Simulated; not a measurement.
**Si started in the widest void in β-Si3N4, 43 atoms, charge +4**

Method: DFT, PBEsol, PAW, plane waves.

Command:

```sh
dft run in.yaml --threads 7 --pin off --max-ram 13300MiB --runs-dir r --events-out ev --progress --plain
```

The input less its lattice and atoms:

```yaml
crystal:
  symmetry: { detect: false }
kpoints:
  mp_grid: { grid: [1, 1, 1], shift: [0.25, 0.25, 0.25] }
hamiltonian:
  xc: pbesol
total_charge: 4
scf:
  occupations: { method: fermi_dirac, width: 0.01 }
relax:
  f_tol: 0.03
  max_steps: 80
  escape_saddle: false
  adjacent_minimum: "off"
output:
  forces: true
  eigenvalues: true
  populations: true
  charged_corrections: { epsilon: 8 }
```

Start:

```
Si N
1.0
     7.62472    0.00000    0.00000
    -3.81236    6.60320    0.00000
     0.00000    0.00000    8.73130
Si N
19 24
Direct
  0.17178 0.76496 0.08670
  0.16805 0.76413 0.41688
  0.17058 0.76587 0.74895
  0.23220 0.40755 0.08029
  0.23821 0.40963 0.41544
  0.23305 0.40792 0.74953
  0.58725 0.82604 0.08452
  0.59549 0.82952 0.41701
  0.59496 0.82737 0.74600
  0.82470 0.23044 0.25113
  0.82625 0.23397 0.58479
  0.82923 0.23580 0.91747
  0.76929 0.59526 0.25140
  0.76734 0.59113 0.58289
  0.77052 0.59398 0.91916
  0.40574 0.17177 0.25265
  0.40591 0.16873 0.58497
  0.40265 0.17353 0.92108
  0.07057 0.07733 0.44887
  0.33841 0.66942 0.08015
  0.33719 0.66671 0.41693
  0.33910 0.66674 0.74739
  0.66150 0.32744 0.24924
  0.66484 0.33050 0.58429
  0.67375 0.33537 0.91287
  0.33272 0.03427 0.08937
  0.33392 0.03444 0.41242
  0.33077 0.02725 0.74993
  0.97145 0.30061 0.08285
  0.97453 0.30137 0.41906
  0.97134 0.29559 0.75264
  0.69352 0.66821 0.08422
  0.69904 0.66996 0.41974
  0.70004 0.67260 0.74837
  0.66647 0.97461 0.24917
  0.66753 0.97587 0.58053
  0.67543 0.97328 0.91862
  0.03353 0.70328 0.25344
  0.03185 0.70089 0.58299
  0.02686 0.69576 0.91222
  0.30474 0.32706 0.25192
  0.30238 0.33307 0.58174
  0.30815 0.33561 0.91435
```

Steps:

```csv
step,energy less the first (eV),largest force component (eV/Å)
start,0.000,5.975
1,-1.580,2.944
2,-2.554,0.708
3,-2.756,0.254
4,-2.816,0.123
5,-2.865,0.291
6,-2.890,0.303
7,-2.927,0.215
8,-2.952,0.161
9,-2.986,0.136
10,-3.004,0.068
11,-3.007,0.030
```

A structure on the way, about -2.55 eV from the start:

```
Si N
1.0
     7.62472    0.00000    0.00000
    -3.81236    6.60320    0.00000
     0.00000    0.00000    8.73130
Si N
19 24
Cartesian
  -1.5950 5.0659 0.7233
  -1.6201 5.0353 3.6264
  -1.5859 5.0614 6.5570
  0.2221 2.6691 0.7074
  0.3012 2.8603 3.6195
  0.2070 2.6443 6.5669
  1.3944 5.4491 0.7288
  1.3779 5.5348 3.6270
  1.3807 5.4533 6.5566
  5.4374 1.5557 2.1473
  5.4108 1.6071 5.1255
  5.4247 1.5204 8.0053
  3.5783 3.9209 2.1809
  3.5592 3.9651 5.1131
  3.6061 3.9379 8.0078
  2.4822 1.1529 2.1498
  2.5456 1.1498 5.1265
  2.4617 1.1390 8.0105
  0.2055 0.4155 3.9639
  0.0167 4.3886 0.7839
  -0.0012 4.5064 3.6726
  0.0228 4.3626 6.4624
  3.8384 2.1988 2.2662
  3.8260 2.2625 5.0250
  3.8331 2.2125 7.9966
  2.4630 0.1970 0.7388
  2.2023 0.2232 3.6342
  2.4984 0.1923 6.5404
  6.2540 2.0153 0.7164
  6.3867 1.9238 3.6448
  6.2347 2.0266 6.5567
  2.7593 4.3688 0.7337
  2.7275 4.4129 3.6465
  2.7478 4.3920 6.5551
  1.4725 6.4385 2.1746
  1.4841 6.4636 5.0907
  1.3881 6.3929 8.0079
  -2.4735 4.6578 2.1905
  -2.5030 4.7327 5.0851
  -2.4329 4.6394 7.9972
  0.9910 2.0817 2.2204
  0.9110 1.9227 5.0430
  1.0413 2.1429 7.9963
```

End:

```xyz
43
Lattice="7.6247 0.0000 0.0000 -3.8124 6.6032 0.0000 0.0000 0.0000 8.7313" Properties=species:S:1:pos:R:3 pbc="T T T"
Si   -1.6241    5.0856    0.6844
Si   -1.6278    5.0709    3.5545
Si   -1.6162    5.1583    6.5752
Si    0.2324    2.6920    0.6930
Si    0.3130    2.7697    3.5574
Si    0.2115    2.6887    6.6020
Si    1.3395    5.4175    0.7017
Si    1.3312    5.4582    3.6140
Si    1.3120    5.4341    6.5727
Si    5.4536    1.4431    2.1372
Si    5.4802    1.4980    5.1439
Si    5.4239    1.5079    8.0276
Si    3.5692    3.9056    2.1405
Si    3.5068    3.9880    5.0991
Si    3.5642    3.9287    7.9972
Si    2.4885    1.2105    2.1096
Si    2.6762    1.2202    5.1598
Si    2.4817    1.1920    8.0290
Si    0.4163    0.3070    4.3808
N    -0.0476    4.3868    0.7079
N    -0.0738    4.4079    3.7014
N    -0.0763    4.3820    6.4551
N     3.8962    2.1970    2.2575
N     3.9669    2.3191    5.0214
N     3.8548    2.2286    8.0008
N     2.4158    0.2134    0.7280
N     2.1811    0.2670    3.6523
N     2.5221    0.2551    6.5475
N     6.3059    1.9248    0.7409
N     6.5547    1.6100    3.6685
N     6.2999    1.9283    6.5606
N     2.7480    4.4026    0.7190
N     2.7332    4.4428    3.6149
N     2.6771    4.3555    6.5363
N     1.3097    6.3620    2.1733
N     1.3939    6.3911    5.0874
N     1.3688    6.3873    7.9974
N    -2.4811    4.6443    2.1624
N    -2.6992    5.0905    5.0362
N    -2.4983    4.6943    7.9575
N     1.1184    2.2667    2.1514
N     1.0098    1.9633    5.0757
N     1.0697    2.1966    7.9896
```

The calculation finished and met its thresholds.

Time: 34 s of wall time on 7 threads of a Neoverse-V2 processor, on a host shared with other runs; peak host memory 0.84 GiB.

Question: How much energy did the relaxation gain, and which atom moved most?

Answer: 3.01 eV in 11 steps, from a start with small random displacements (neighbours that lie too close to an added atom are first pushed off); atom 39 (N) moved 0.54 Å, the median atom 0.09 Å (drift of the whole cell removed).

The one k point has no symmetry partners, which can distort the end along one axis.
